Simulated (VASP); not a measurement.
# Rh (an interface model) in VASP: a series of runs

Runs on Rh (an interface model). Level: PBE. Tasks: relaxation of cell and atoms, single point.

Program: VASP 6.6.1. These are calculated values, not measurements. Logs are shortened: lines on timing, memory, paths and dates and some standing lists are left out, and cuts for length are marked.

### Step 1. Starting point

The cell holds a interface, 11 atoms: a = 2.708 Å, b = 2.708 Å, c = 24.319 Å, α = 90.00°, β = 90.00°, γ = 120.00°.

The cell was built by a generator and needn't be a form met in nature.

### Step 2. Relaxation of cell and atoms, PBE

Contents of INCAR:

```
SYSTEM = Rh
PREC = Accurate
ENCUT = 520
EDIFF = 1E-6
ISMEAR = 1
SIGMA = 0.1
LREAL = .FALSE.
LASPH = .TRUE.
NELM = 120
ALGO = Fast
ISIF = 3
LWAVE = .FALSE.
LCHARG = .FALSE.
GGA = PE
IBRION = 2
NSW = 90
EDIFFG = -0.01
LATTICE_CONSTRAINTS = .FALSE. .FALSE. .TRUE.
KPAR = 4
```

Contents of KPOINTS:

```
regular mesh
0
G
  20 20 4
  0 0 0
```

Contents of POSCAR:

```
Rh
1.0
    2.7076391100      0.0000000000      0.0000000000
   -1.3538195600      2.3448842800      0.0000000000
    0.0000000000      0.0000000000     24.3185548900
Rh
11
Direct
    0.0000000000      0.0000000000      0.0000000000
    0.3333330000      0.6666670000      0.0909091100
    0.6666670000      0.3333330000      0.1818182100
    0.0000000000      0.0000000000      0.2727273200
    0.3333330000      0.6666670000      0.3636364200
    0.6666670000      0.3333330000      0.4545455300
    0.0000000000      0.0000000000      0.5454546400
    0.3333330000      0.6666670000      0.6363637400
    0.6666670000      0.3333330000      0.7272728500
    0.0000000000      0.0000000000      0.8181819500
    0.3333330000      0.6666670000      0.9090910600
```

Potentials or basis: VASP PAW PBE potentials, release 64 (Rh_pv).

Run with:

```bash
cat potpaw_PBE.64/Rh_pv/POTCAR > POTCAR
mpirun -np 4 vasp_std > vasp.out
```

OUTCAR:

```text
SYSTEM = Rh
   PREC = Accurate
   ENCUT = 520
   EDIFF = 1E-6
   ISMEAR = 1
   LREAL = .FALSE.
   LASPH = .TRUE.
   NELM = 120
   ISIF = 3
   GGA = PE
   IBRION = 2
   NSW = 90
   EDIFFG = -0.01

 ion  position               nearest neighbor table
   1  0.000  0.000  0.000-  11 2.71  11 2.71  11 2.71   2 2.71   2 2.71   2 2.71
   2  0.333  0.667  0.091-   3 2.71   3 2.71   1 2.71   1 2.71   1 2.71   3 2.71
   3  0.667  0.333  0.182-   2 2.71   2 2.71   4 2.71   4 2.71   4 2.71   2 2.71
   4  0.000  0.000  0.273-   5 2.71   3 2.71   5 2.71   5 2.71   3 2.71   3 2.71
   5  0.333  0.667  0.364-   4 2.71   6 2.71   6 2.71   4 2.71   4 2.71   6 2.71
   6  0.667  0.333  0.455-   5 2.71   7 2.71   5 2.71   7 2.71   7 2.71   5 2.71
   7  0.000  0.000  0.545-   8 2.71   6 2.71   8 2.71   8 2.71   6 2.71   6 2.71
   8  0.333  0.667  0.636-   7 2.71   9 2.71   9 2.71   7 2.71   7 2.71   9 2.71
   9  0.667  0.333  0.727-  10 2.71   8 2.71   8 2.71  10 2.71  10 2.71   8 2.71
  10  0.000  0.000  0.818-   9 2.71  11 2.71   9 2.71   9 2.71  11 2.71  11 2.71
  11  0.333  0.667  0.909-   1 2.71   1 2.71   1 2.71  10 2.71  10 2.71  10 2.71

  LATTYP: Found a hexagonal cell.
 ALAT       =     2.7076391100
 C/A-ratio  =     8.9814609341

  Lattice vectors:

 A1 = (   2.7076391100,   0.0000000000,   0.0000000000)
 A2 = (  -1.3538195600,   2.3448842800,   0.0000000000)
 A3 = (   0.0000000000,   0.0000000000,  24.3185548900)

Analysis of symmetry for initial positions (statically):
=====================================================================
 Subroutine PRICEL returns:
 Original cell was already a primitive cell.

 Routine SETGRP: Setting up the symmetry group for a
 hexagonal supercell.

 Subroutine GETGRP returns: Found 12 space group operations
 (whereof  6 operations were pure point group operations)
 out of a pool of 24 trial point group operations.

The static configuration has the point symmetry C_3v.
 The point group associated with its full space group is D_3d.

Analysis of symmetry for dynamics (positions and initial velocities):
=====================================================================
 Subroutine PRICEL returns:
 Original cell was already a primitive cell.

 Routine SETGRP: Setting up the symmetry group for a
 hexagonal supercell.

 Subroutine GETGRP returns: Found 12 space group operations
 (whereof  6 operations were pure point group operations)
 out of a pool of 24 trial point group operations.

The dynamic configuration has the point symmetry C_3v.
 The point group associated with its full space group is D_3d.

 Subroutine INISYM returns: Found 12 space group operations
 (whereof  6 operations are pure point group operations),
 and found     1 'primitive' translations

----------------------------------------------------------------------------------------

                                     Primitive cell

  volume of cell :     154.4009

  direct lattice vectors                    reciprocal lattice vectors
     2.707639110  0.000000000  0.000000000     0.369325438  0.213230139  0.000000000
    -1.353819560  2.344884280  0.000000000     0.000000000  0.426460277  0.000000000
     0.000000000  0.000000000 24.318554890     0.000000000  0.000000000  0.041120864

  length of vectors
     2.707639110  2.707639135 24.318554890     0.426460281  0.426460277  0.041120864

  position of ions in fractional coordinates (direct lattice)
     0.000000000  0.000000000  0.000000000
     0.333333000  0.666667000  0.090909110
     0.666667000  0.333333000  0.181818210
     0.000000000  0.000000000  0.272727320
     0.333333000  0.666667000  0.363636420
     0.666667000  0.333333000  0.454545530
     0.000000000  0.000000000  0.545454640
     0.333333000  0.666667000  0.636363740
     0.666667000  0.333333000  0.727272850
     0.000000000  0.000000000  0.818181950
     0.333333000  0.666667000  0.909091060

  ion indices of the primitive-cell ions
   primitive index   ion index
                 1           1
                 2           2
                 3           3
                 4           4
                 5           5
                 6           6
                 7           7
                 8           8
                 9           9
                10          10
                11          11

----------------------------------------------------------------------------------------

 KPOINTS: regular mesh

Automatic generation of k-mesh.
 Grid dimensions read from file:
 generate k-points for:   20   20    4

 Generating k-lattice:

  Cartesian coordinates                     Fractional coordinates (reciprocal lattice)
     0.018466272  0.010661507  0.000000000     0.050000000  0.000000000  0.000000000
     0.000000000  0.021323014  0.000000000     0.000000000  0.050000000  0.000000000
     0.000000000  0.000000000  0.010280216     0.000000000  0.000000000  0.250000000

  Length of vectors
     0.021323014  0.021323014  0.010280216

  Shift w.r.t. Gamma in fractional coordinates (k-lattice)
     0.000000000  0.000000000  0.000000000

 Subroutine IBZKPT returns following result:
 ===========================================

 Found    165 irreducible k-points:

 Following reciprocal coordinates:
            Coordinates               Weight
  0.000000  0.000000  0.000000      1.000000
  0.050000  0.000000  0.000000      6.000000
  0.100000 -0.000000  0.000000      6.000000
  0.150000  0.000000  0.000000      6.000000
  0.200000 -0.000000  0.000000      6.000000
  0.250000 -0.000000  0.000000      6.000000
[... 16 lines left out ...]
  0.200000  0.100000  0.000000     12.000000
  0.250000  0.100000  0.000000     12.000000
 [... further k-points ...]
   k-points           NKPTS =    165   k-points in BZ     NKDIM =    165   number of bands    NBANDS=     99
   number of dos      NEDOS =    301   number of ions     NIONS =     11
   total plane-waves  NPLWV =  76800
   dimension x,y,z NGX =    20 NGY =   20 NGZ =  192
   dimension x,y,z NGXF=    40 NGYF=   40 NGZF=  384
   ions per type =              11
   NGX,Y,Z   is equivalent  to a cutoff of  12.28, 12.28, 13.13 a.u.
   NGXF,Y,Z  is equivalent  to a cutoff of  24.56, 24.56, 26.25 a.u.
 SYSTEM =  Rh
   PREC   = accura    normal or accurate (medium, high low for compatibility)
   ISTART =      0    job   : 0-new  1-cont  2-samecut
   ICHARG =      2    charge: 1-file 2-atom 10-const
   ISPIN  =      1    spin polarized calculation?
   LNONCOLLINEAR =      F non collinear calculations
   LSORBIT =      F    spin-orbit coupling
   LASPH  =      T    aspherical Exc in radial PAW
   ENCUT  =  520.0 eV  38.22 Ry    6.18 a.u.   5.03  5.03 45.22*2*pi/ulx,y,z
   NELM   =    120;   NELMIN=  2; NELMDL= -5     # of ELM steps
   EDIFF  = 0.1E-05   stopping-criterion for ELM
   LREAL  =      F    real-space projection
   EDIFFG = -.1E-01   stopping-criterion for IOM
   NSW    =     90    number of steps for IOM
   IBRION =      2    ionic relax: 0-MD 1-quasi-New 2-CG
   NFREE  =      1    steps in history (QN), initial steepest desc. (CG)
   ISIF   =      3    stress and relaxation
   ISYM   =      2    0-nonsym 1-usesym 2-fastsym
   POTIM  = 0.5000    time-step for ionic-motion
   TEBEG  =    0.0;   TEEND  =   0.0 temperature during run
   PSTRESS=    0.0 pullay stress
   NELECT =     165.0000    total number of electrons
   NUPDOWN=      -1.0000    fix difference up-down
   EMIN   =  10.00;   EMAX   =-10.00  energy-range for DOS
   EFERMI =   0.00;   METHOD = LEGACY
   ISMEAR =     1;   SIGMA  =   0.10  broadening in eV -4-tet -1-fermi 0-gaus
   EFERMI_NEDOS =   21; number of points for ismear=-14 and -15
   IALGO  =     68    algorithm
   IMIX   =      4    mixing-type and parameters
     AMIX     =   0.40;   BMIX     =  1.00
     AMIX_MAG =   1.60;   BMIX_MAG =  1.00
  volume/ion in A,a.u.               =      14.04        94.72
  Fermi-wavevector in a.u.,A,eV,Ry     =   1.673733  3.162897 38.115115  2.801382
  Thomas-Fermi vector in A             =   2.758652
   LORBIT       =      0    0 simple, 1 ext, 2 COOP (PROOUT), +10 PAW based schemes
   GGA     = PE    functional components
   LHFCALC =     F    Hartree Fock is set to
   AEXX    =    0.0000 exact exchange contribution
   IVDW    =     0    specifies the selected vdW correction
   LEPSILON=     F    determine dielectric tensor
   LRPA    =     F    only Hartree local field effects (RPA)
 conjugate gradient relaxation of ions
 non-spin polarized calculation
 RMM-DIIS sequential band-by-band and
 Methfessel and Paxton  Order N= 1 SIGMA  =   0.10
  energy-cutoff  :      520.00
  volume of cell :      154.40
 maximum number of plane-waves:      4209
   NGX = 11   NGY = 11   NGZ = 91

--------------------------------------- Ionic step        1  -------------------------------------------

 number of electron     164.9999996 magnetization

 Free energy of the ion-electron system (eV)
  ---------------------------------------------------
  ext. energy  EPLUGINS =         0.00000000
  ---------------------------------------------------
  free energy    TOTEN  =       -79.76810010 eV

  energy without entropy =      -79.76977474  energy(sigma->0) =      -79.76865831

------------------------ aborting loop because EDIFF is reached ----------------------------------------

  FORCE on cell =-STRESS in cart. coord.  units (eV):
  Direction    XX          YY          ZZ          XY          YZ          ZX
  --------------------------------------------------------------------------------------
  -------------------------------------------------------------------------------------
  Total        0.3114722      0.3114722      0.2127119     -0.0000000      0.0000000      0.0000000
  in kB        3.2320633      3.2320634      2.2072547     -0.0000000      0.0000000      0.0000000
  external PRESSURE =       2.8904605 kB  Pullay stress =       0.0000000 kB
[... 300 lines left out ...]
  energy  without entropy=      -79.7709613933  energy(sigma->0) =      -79.76983524

--------------------------------------- Ionic step        8  -------------------------------------------

 number of electron     164.9999996 magnetization

 Free energy of the ion-electron system (eV)
  ---------------------------------------------------
  ext. energy  EPLUGINS =         0.00000000
  ---------------------------------------------------
  free energy    TOTEN  =       -79.76926150 eV

  energy without entropy =      -79.77094937  energy(sigma->0) =      -79.76982413

 E-fermi :  11.5295     XC(G=0): -13.8951

 val. band max:       11.5288831539   @ k =   0.3500   0.3000   0.5000
 cond. band min:      11.5295214674   @ k =  -0.1000   0.4000   0.2500
 fundamental gap:      0.0006383135
 Fermi energy:        11.5294980269

 k-point     1 :       0.0000    0.0000    0.0000
  band No.  band energies     occupation
      1     -35.4976      2.00000
      2     -35.4829      2.00000
      3     -35.3982      2.00000
      4     -35.3781      2.00000
      5     -35.2180      2.00000
      6     -35.2140      2.00000
[... 2317 lines left out ...]
     93      12.1439     -0.00000
     94      13.1107     -0.00000

 [... further k-points ...]

 [bands above 94 left out]

------------------------ aborting loop because EDIFF is reached ----------------------------------------

  FORCE on cell =-STRESS in cart. coord.  units (eV):
  Direction    XX          YY          ZZ          XY          YZ          ZX
  --------------------------------------------------------------------------------------
  -------------------------------------------------------------------------------------
  Total        0.2280268      0.2280268      0.0468983     -0.0000000      0.0000000     -0.0000000
  in kB        2.3650373      2.3650374      0.4864173     -0.0000000      0.0000000     -0.0000000
  external PRESSURE =       1.7388307 kB  Pullay stress =       0.0000000 kB
[... 26 lines left out ...]
  FREE ENERGIE OF THE ION-ELECTRON SYSTEM (eV)
  ---------------------------------------------------
  free  energy   TOTEN  =       -79.7692615046 eV

  energy  without entropy=      -79.7709493728  energy(sigma->0) =      -79.76982413

 reached required accuracy - stopping structural energy minimisation
```

Wall time 60 min (4 MPI ranks of Intel Xeon Platinum 8488C (Sapphire Rapids), shared host); peak memory 1.5 GiB.

What came out:

- Free energy: -79.7693 eV
- Relaxed volume: 14.04 Å³/atom
- Relaxed cell: a = 2.708 Å, b = 2.708 Å, c = 24.330 Å, α = 90.00°, β = 90.00°, γ = 120.00°
- Space group after relaxing (to 0.05 Å): P-3m1 (No. 164)
- Energy gained by relaxing: 0.1 meV/atom
- Ionic steps: 8
- Pressure after relaxing: 0.2 GPa
- Largest force after relaxing: 0.005 eV/Å
- Band gap on the k mesh: none (metal or under the smearing width)

Forces on the atoms (eV/Å):
```
Rh   0.000  0.000  0.001
Rh   0.000  0.000  0.005
Rh   0.000  0.000  0.005
Rh   0.000  0.000  0.000
Rh   0.000  0.000  0.000
Rh   0.000  0.000  0.000
Rh   0.000  0.000  0.000
Rh   0.000  0.000  0.000
Rh   0.000  0.000 -0.005
Rh   0.000  0.000 -0.005
Rh   0.000  0.000 -0.001
```

The path:
| step | energy change (eV) | largest force (eV/Å) | pressure (GPa) | volume (Å³) |
| --- | --- | --- | --- | --- |
| 1 | 0.0000 | 0.1290 | 0.29 | 154.40 |
| 2 | -0.0009 | 0.0272 | 0.07 | 154.54 |
| 3 | -0.0009 | 0.0283 | 0.03 | 154.56 |
| 4 | -0.0011 | 0.0128 | 0.27 | 154.41 |
| 5 | -0.0012 | 0.0175 | 0.25 | 154.44 |
| 6 | -0.0012 | 0.0193 | 0.18 | 154.47 |
| 7 | -0.0012 | 0.0180 | 0.20 | 154.46 |
| 8 | -0.0012 | 0.0050 | 0.17 | 154.48 |

Final structure:
```cif
data_structure
_symmetry_space_group_name_H-M 'P 1'
_symmetry_Int_Tables_number 1
_cell_length_a 2.7076
_cell_length_b 2.7076
_cell_length_c 24.3302
_cell_angle_alpha 90.000
_cell_angle_beta 90.000
_cell_angle_gamma 120.000
_cell_volume 154.48
loop_
_atom_site_label
_atom_site_type_symbol
_atom_site_fract_x
_atom_site_fract_y
_atom_site_fract_z
_atom_site_occupancy
Rh1 Rh 0.00000 0.00000 0.00034 1
Rh2 Rh 0.33333 0.66667 0.09104 1
Rh3 Rh 0.66667 0.33333 0.18172 1
Rh4 Rh 0.00000 0.00000 0.27271 1
Rh5 Rh 0.33333 0.66667 0.36362 1
Rh6 Rh 0.66667 0.33333 0.45455 1
Rh7 Rh 0.00000 0.00000 0.54547 1
Rh8 Rh 0.33333 0.66667 0.63638 1
Rh9 Rh 0.66667 0.33333 0.72737 1
Rh10 Rh 0.00000 0.00000 0.81805 1
Rh11 Rh 0.33333 0.66667 0.90875 1
```

### Step 3. Single point, PBE

Contents of INCAR:

```
  PREC = Accurate
  ENCUT = 520
  EDIFF = 1E-6
  ISMEAR = 1
  SIGMA = 0.1
  LREAL = False
  LASPH = True
  NELM = 80
  ALGO = Fast
  ISIF = 2
  LWAVE = False
  LCHARG = False
  GGA = PE
  KPAR = 4
```

Contents of KPOINTS:

```
Automatic mesh
0
Gamma
  20 20 4
```

Contents of POSCAR:

```
Rh                                      
1.0
    2.7076391100      0.0000000000      0.0000000000
   -1.3538195600      2.3448842800      0.0000000000
    0.0000000000      0.0000000000     24.3302319639
  Rh            
    11
Direct
     1.0000000000000000    1.0000000000000000    0.0003429105155540
     0.3333330000000032    0.6666669999999968    0.0910382434614385
     0.6666669999999968    0.3333330000000032    0.1817166707943924
     0.0000000000000000    0.0000000000000000    0.2727148950984512
     0.3333330000000032    0.6666669999999968    0.3636186160812589
     0.6666669999999968    0.3333330000000032    0.4545455299999972
     1.0000000000000000    0.0000000000000000    0.5454724439187425
     0.3333330000000032    0.6666669999999968    0.6363761649015500
     0.6666669999999968    0.3333330000000032    0.7273743892056090
     0.0000000000000000    0.0000000000000000    0.8180528165385630
     0.3333330000000032    0.6666669999999968    0.9087481494844476
```

Potentials or basis: VASP PAW PBE potentials, release 64 (Rh_pv).

Run with:

```bash
cat potpaw_PBE.64/Rh_pv/POTCAR > POTCAR
mpirun -np 4 vasp_std > vasp.out
```

Wall time 15 min (4 MPI ranks of Intel Xeon Platinum 8488C (Sapphire Rapids), shared host); peak memory 1.4 GiB.

Results (log left out):

| Property | Result |
| --- | --- |
| Free energy | -79.7693 eV |
| Pressure | 0.1 GPa |
| Largest force | 0.007 eV/Å |
| Band gap on the k mesh | none (metal or under the smearing width) |

Forces in eV/Å, atoms in the order of the input:
```
Rh   0.000  0.000  0.001
Rh   0.000  0.000  0.007
Rh   0.000  0.000  0.007
Rh   0.000  0.000 -0.002
Rh   0.000  0.000 -0.002
Rh   0.000  0.000  0.000
Rh   0.000  0.000  0.002
Rh   0.000  0.000  0.002
Rh   0.000  0.000 -0.007
Rh   0.000  0.000 -0.007
Rh   0.000  0.000 -0.001
```

Stress tensor (GPa, compression positive):
```
 0.20  0.00  0.00
 0.00  0.20  0.00
 0.00  0.00 -0.03
```

Levels at points of the mesh, in eV from the Fermi level:
```
           k point  band 78  band 79  band 80  band 81  band 82  band 83  band 84  band 85
(0.00, 0.00, 0.00)    -1.03    -1.03    -1.02    -1.02    -0.97    -0.97    -0.97    -0.97
(0.50, 0.00, 0.00)     0.55     0.58     0.59     0.64     0.65     0.72     0.72     0.72
(0.00, 0.00, 0.50)    -1.04    -1.03    -1.03    -0.98    -0.98    -0.85    -0.85    -0.82
(0.50, 0.00, 0.50)     0.56     0.57     0.61     0.62     0.68     0.69     0.75     0.77
```

### Step 4. Single point, PBE

INCAR is that of step 3.

Contents of KPOINTS:

```
Automatic mesh
0
Gamma
  29 29 5
```

POSCAR is that of step 3.

Run with:

```bash
cat potpaw_PBE.64/Rh_pv/POTCAR > POTCAR
mpirun -np 4 vasp_std > vasp.out
```

Run time: 42 min. Hardware: 4 MPI ranks of Intel Xeon Platinum 8488C (Sapphire Rapids), shared host; peak memory 3.1 GiB.

The run converged. Its results:

```
Free energy            : -79.7646 eV
Pressure               : 0.1 GPa
Largest force          : 0.011 eV/Å
Band gap on the k mesh : none (metal or under the smearing width)
```

Forces on the atoms (eV/Å):
```
Rh   0.000  0.000 -0.007
Rh   0.000  0.000  0.003
Rh   0.000  0.000  0.011
Rh   0.000  0.000 -0.002
Rh   0.000  0.000  0.000
Rh   0.000  0.000  0.000
Rh   0.000  0.000  0.000
Rh   0.000  0.000  0.002
Rh   0.000  0.000 -0.011
Rh   0.000  0.000 -0.003
Rh   0.000  0.000  0.007
```

Stress tensor (GPa, compression positive):
```
 0.24  0.00  0.00
 0.00  0.24  0.00
 0.00  0.00 -0.10
```

Levels at points of the mesh, in eV from the Fermi level:
```csv
k point,band 77,band 78,band 79,band 80,band 81,band 82,band 83,band 84
"(0.00, 0.00, 0.00)",-1.31,-1.03,-1.03,-1.02,-1.02,-0.97,-0.97,-0.97
```

### Step 5. Overview

```csv
task,cell,k mesh,gap on the mesh (eV),pressure (GPa),largest force (eV/Å)
relaxation of cell and atoms,relaxed,20 × 20 × 4,none,0.2,-
single point,as given,20 × 20 × 4,none,0.1,0.01
single point,as given,29 × 29 × 5,none,0.1,0.01
```

Alike in all rows: level PBE; potentials or basis VASP PAW PBE potentials, release 64 (Rh_pv); no spin polarisation; cutoff (eV) 520; smearing methfessel-paxton 0.1 eV.

Absolute energies hang on the potentials; compare differences alone.
